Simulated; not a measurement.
# CuO (P6_3/mmc): further runs, part 2 of 2

### 4 Projected density of states, LDA+U

File input.yaml:

```yaml
crystal:
  lattice:
    - [3.1795331, 0.0, 0.0]
    - [-1.58976655, 2.75355644, 0.0]
    - [0.0, 0.0, 4.43149073]
  atoms:
    - { symbol: Cu, position: [0.0, 0.0, 0.0] }
    - { symbol: Cu, position: [0.0, 0.0, 0.5] }
    - { symbol: O, position: [0.3333333333, 0.6666666667, 0.25] }
    - { symbol: O, position: [0.6666666667, 0.3333333333, 0.75] }
hamiltonian:
  xc: lda
  pseudopotentials: { kind: paw }
  hubbard: { sites: [{ species: Cu, l: d, u_eff: 2.0 }] }
kpoints:
  mp_grid: { grid: [10, 10, 6] }
scf:
  occupations: { method: fermi_dirac, width: 0.05 }
  n_extra_bands: 10
output:
  forces: true
  stress: true
  eigenvalues: true
  dos: { projected: true, de: 0.05, nscf_kmesh: { grid: [15, 15, 9] } }
```

Command:

```console
$ dft run input.yaml --threads 2 --pin off --max-ram 5632MiB --backend cpu --events-out ev --progress --plain --runs-dir out
```

Run time: 6.9 s. Hardware: 2 threads of Arm Neoverse V2, shared host; peak memory 0.37 GiB.

The run converged. Its results:

```yaml
Free_energy: -14216.8358 eV
Pressure: -9.1 GPa
Band_gap_on_the_k_mesh: none (metal or under the smearing width)
Density_of_states_at_the_Fermi_level: 3.54 states/eV per cell
```

Stress tensor (GPa, compression positive):
```
-23.21   0.00   0.00
  0.00 -23.21   0.00
  0.00   0.00  19.22
```

Levels at points of the mesh, in eV from the Fermi level:
| k point | band 23 | band 24 | band 25 | band 26 | band 27 | band 28 |
| --- | --- | --- | --- | --- | --- | --- |
| (0.00, 0.00, 0.00) | -1.40 | -0.35 | 0.61 | 0.61 | 1.64 | 5.24 |
| (0.00, 0.00, -0.50) | -0.15 | -0.15 | -0.15 | -0.15 | 4.36 | 4.36 |
| (0.00, -0.50, 0.00) | -1.81 | -1.61 | 0.34 | 0.52 | 6.83 | 6.92 |
| (0.00, -0.50, -0.50) | -0.59 | -0.59 | -0.56 | -0.56 | 6.06 | 6.06 |

States per cell in windows of 1 eV (zero at the Fermi level; states under -8 eV left out):
```
from (eV)  total  Cu 3d  O 2p  Cu 4s  O 2s
     -8.0   0.13   0.03  0.07   0.03  0.00
     -7.0   2.27   0.54  1.37   0.32  0.02
     -6.0   3.41   1.43  1.79   0.14  0.02
     -5.0   5.87   2.97  2.76   0.06  0.02
     -4.0   2.37   1.70  0.64   0.01  0.01
     -3.0   8.04   7.19  0.70   0.07  0.05
     -2.0   4.91   3.51  1.17   0.07  0.11
     -1.0   3.22   1.64  1.47   0.03  0.04
      0.0   1.78   0.76  0.99   0.01  0.00
      1.0   0.01   0.00  0.00   0.00  0.00
      2.0   0.07   0.00  0.01   0.03  0.02
      3.0   0.16   0.00  0.04   0.08  0.03
      4.0   0.34   0.01  0.09   0.18  0.05
      5.0   0.88   0.01  0.18   0.50  0.06
      6.0   1.57   0.01  0.29   0.91  0.04
      7.0   0.82   0.00  0.11   0.38  0.01
```

Eigenvalues of the final occupation matrices:
| site | spin | trace | eigenvalues |
| --- | --- | --- | --- |
| site 1 | 1 | 4.76 | 0.89 0.89 0.98 1.00 1.00 |
| site 2 | 1 | 4.76 | 0.89 0.89 0.98 1.00 1.00 |

Caveat: the pressure holds a Pulay correction of +1.0 GPa for the finite cutoff; the run has no spin polarisation; U without spin polarisation on a metal has little footing; the PAW data sets come from PBE, with cores solved anew for the run's functional, which leaves a small shift of forces and pressure.

### 5 Projected density of states, LDA+U

input.yaml, as its differences from that of step 4:

```diff
@@ -13,3 +13,3 @@
   pseudopotentials: { kind: paw }
-  hubbard: { sites: [{ species: Cu, l: d, u_eff: 2.0 }] }
+  hubbard: { sites: [{ species: Cu, l: d, u_eff: 3.0 }] }
 kpoints:
```

Command:

```console
$ dft run input.yaml --threads 2 --pin off --max-ram 5632MiB --backend cpu --events-out ev --progress --plain --runs-dir out
```

It took 6.9 s on 2 threads of Arm Neoverse V2, shared host; peak memory 0.38 GiB.

Results (log left out):

```
Free energy                          : -14216.4153 eV
Pressure                             : -8.5 GPa
Band gap on the k mesh               : none (metal or under the smearing width)
Density of states at the Fermi level : 3.48 states/eV per cell
```

Stress tensor (GPa, compression positive):
```
-22.43   0.00   0.00
  0.00 -22.43   0.00
  0.00   0.00  19.29
```

Levels at points of the mesh, in eV from the Fermi level:
| k point | band 23 | band 24 | band 25 | band 26 | band 27 | band 28 |
| --- | --- | --- | --- | --- | --- | --- |
| (0.00, 0.00, 0.00) | -1.32 | -0.47 | 0.62 | 0.62 | 1.77 | 5.40 |
| (0.00, 0.00, -0.50) | -0.15 | -0.15 | -0.15 | -0.15 | 4.49 | 4.49 |
| (0.00, -0.50, 0.00) | -1.98 | -1.81 | 0.33 | 0.53 | 6.97 | 7.06 |
| (0.00, -0.50, -0.50) | -0.61 | -0.61 | -0.57 | -0.57 | 6.22 | 6.22 |

States per cell in windows of 1 eV (zero at the Fermi level; states under -8 eV left out):
| from (eV) | total | Cu 3d | O 2p | Cu 4s | O 2s |
| --- | --- | --- | --- | --- | --- |
| -8.0 | 0.10 | 0.03 | 0.05 | 0.02 | 0.00 |
| -7.0 | 2.22 | 0.60 | 1.28 | 0.30 | 0.02 |
| -6.0 | 3.57 | 1.64 | 1.74 | 0.14 | 0.02 |
| -5.0 | 5.80 | 3.16 | 2.50 | 0.06 | 0.02 |
| -4.0 | 2.86 | 2.10 | 0.71 | 0.02 | 0.01 |
| -3.0 | 8.07 | 7.06 | 0.84 | 0.09 | 0.06 |
| -2.0 | 4.54 | 3.01 | 1.32 | 0.07 | 0.11 |
| -1.0 | 3.02 | 1.42 | 1.50 | 0.02 | 0.04 |
| 0.0 | 1.81 | 0.73 | 1.05 | 0.01 | 0.00 |
| 1.0 | 0.00 | 0.00 | 0.00 | 0.00 | 0.00 |
| 2.0 | 0.06 | 0.00 | 0.01 | 0.03 | 0.02 |
| 3.0 | 0.14 | 0.00 | 0.03 | 0.07 | 0.03 |
| 4.0 | 0.30 | 0.01 | 0.08 | 0.17 | 0.05 |
| 5.0 | 0.73 | 0.01 | 0.16 | 0.41 | 0.06 |
| 6.0 | 1.54 | 0.01 | 0.28 | 0.90 | 0.05 |
| 7.0 | 1.01 | 0.01 | 0.15 | 0.51 | 0.01 |

Eigenvalues of the final occupation matrices:
| site | spin | trace | eigenvalues |
| --- | --- | --- | --- |
| site 1 | 1 | 4.77 | 0.90 0.90 0.99 1.00 1.00 |
| site 2 | 1 | 4.77 | 0.90 0.90 0.99 1.00 1.00 |

Caveat: the pressure holds a Pulay correction of +1.0 GPa for the finite cutoff; the run has no spin polarisation; U without spin polarisation on a metal has little footing; the PAW data sets come from PBE, with cores solved anew for the run's functional, which leaves a small shift of forces and pressure.

### 6 Projected density of states, LDA+U

input.yaml, as its differences from that of step 5:

```diff
@@ -13,3 +13,3 @@
   pseudopotentials: { kind: paw }
-  hubbard: { sites: [{ species: Cu, l: d, u_eff: 3.0 }] }
+  hubbard: { sites: [{ species: Cu, l: d, u_eff: 4.0 }] }
 kpoints:
@@ -24 +24,5 @@
   dos: { projected: true, de: 0.05, nscf_kmesh: { grid: [15, 15, 9] } }
+  write_density: true
+  write_potential: true
+  elf: true
+  volumetric_format: npy
```

Potentials or basis: built-in PAW.

Command:

```console
$ dft run input.yaml --threads 2 --pin off --max-ram 5632MiB --backend cpu --events-out ev --progress --plain --runs-dir out
```

It took 7.1 s on 2 threads of Arm Neoverse V2, shared host; peak memory 0.41 GiB.

Results (log left out):

| Quantity | Value |
| --- | --- |
| Free energy | -14216.0154 eV |
| Pressure | -7.9 GPa |
| Band gap on the k mesh | none (metal or under the smearing width) |
| Density of states at the Fermi level | 3.42 states/eV per cell |

Stress tensor (GPa, compression positive):
```
-21.56   0.00   0.00
  0.00 -21.56   0.00
  0.00   0.00  19.38
```

Levels at points of the mesh, in eV from the Fermi level:
```tsv
k point	band 23	band 24	band 25	band 26	band 27	band 28
(0.00, 0.00, 0.00)	-1.23	-0.59	0.62	0.62	1.91	5.56
(0.00, 0.00, -0.50)	-0.15	-0.15	-0.15	-0.15	4.62	4.62
(0.00, -0.50, 0.00)	-2.14	-2.01	0.32	0.55	7.12	7.20
(0.00, -0.50, -0.50)	-0.62	-0.62	-0.58	-0.58	6.37	6.37
```

States per cell in windows of 1 eV (zero at the Fermi level; states under -8 eV left out):
```tsv
from (eV)	total	Cu 3d	O 2p	Cu 4s	O 2s
-8.0	0.09	0.03	0.04	0.02	0.00
-7.0	2.22	0.70	1.21	0.27	0.02
-6.0	3.79	1.93	1.68	0.14	0.02
-5.0	5.75	3.34	2.27	0.07	0.03
-4.0	3.86	3.07	0.74	0.02	0.01
-3.0	7.56	6.38	0.98	0.10	0.07
-2.0	4.02	2.37	1.43	0.07	0.10
-1.0	2.87	1.25	1.53	0.02	0.04
0.0	1.83	0.71	1.10	0.01	0.00
1.0	0.00	0.00	0.00	0.00	0.00
2.0	0.05	0.00	0.01	0.02	0.01
3.0	0.13	0.00	0.03	0.07	0.03
4.0	0.27	0.01	0.07	0.15	0.05
5.0	0.63	0.01	0.14	0.36	0.06
6.0	1.45	0.01	0.26	0.85	0.05
7.0	1.17	0.01	0.18	0.62	0.01
```

Eigenvalues of the final occupation matrices:
| site | spin | trace | eigenvalues |
| --- | --- | --- | --- |
| site 1 | 1 | 4.79 | 0.90 0.90 0.99 1.00 1.00 |
| site 2 | 1 | 4.79 | 0.90 0.90 0.99 1.00 1.00 |

Caveat: the pressure holds a Pulay correction of +1.0 GPa for the finite cutoff; the run has no spin polarisation; U without spin polarisation on a metal has little footing; the PAW data sets come from PBE, with cores solved anew for the run's functional, which leaves a small shift of forces and pressure.

### 7 The runs side by side

| level | U | hubbard projectors | double counting | gap on the mesh (eV) | pressure (GPa) |
| --- | --- | --- | --- | --- | --- |
| LDA | - | - | - | none | -9.9 |
| LDA+U | Cu d U = 1 eV | ortho-atomic (the default) | fll (the default) | none | -9.5 |
| LDA+U | Cu d U = 2 eV | ortho-atomic (the default) | fll (the default) | none | -9.1 |
| LDA+U | Cu d U = 3 eV | ortho-atomic (the default) | fll (the default) | none | -8.5 |
| LDA+U | Cu d U = 4 eV | ortho-atomic (the default) | fll (the default) | none | -7.9 |

Alike in all rows: task projected density of states; potentials or basis built-in PAW; no spin polarisation; cell as given; k mesh 10 × 10 × 6; cutoff (eV) 420; smearing fermi-dirac 0.05 eV.

Every run on the cell as given and a fine mesh finds a metal. The pressure there spans -9.9 GPa (LDA) to -7.9 GPa (LDA+U); a positive pressure means that this level wants a larger cell, a negative one a smaller.

Caveats: the run has no spin polarisation; the PAW data sets come from PBE, with cores solved anew for the run's functional, which leaves a small shift of forces and pressure; U without spin polarisation on a metal has little footing (some runs); semilocal functionals often make such compounds metallic where correlation or magnetic order opens a gap, which also shifts bond lengths (some runs).

Absolute energies hang on the potentials; compare differences alone.
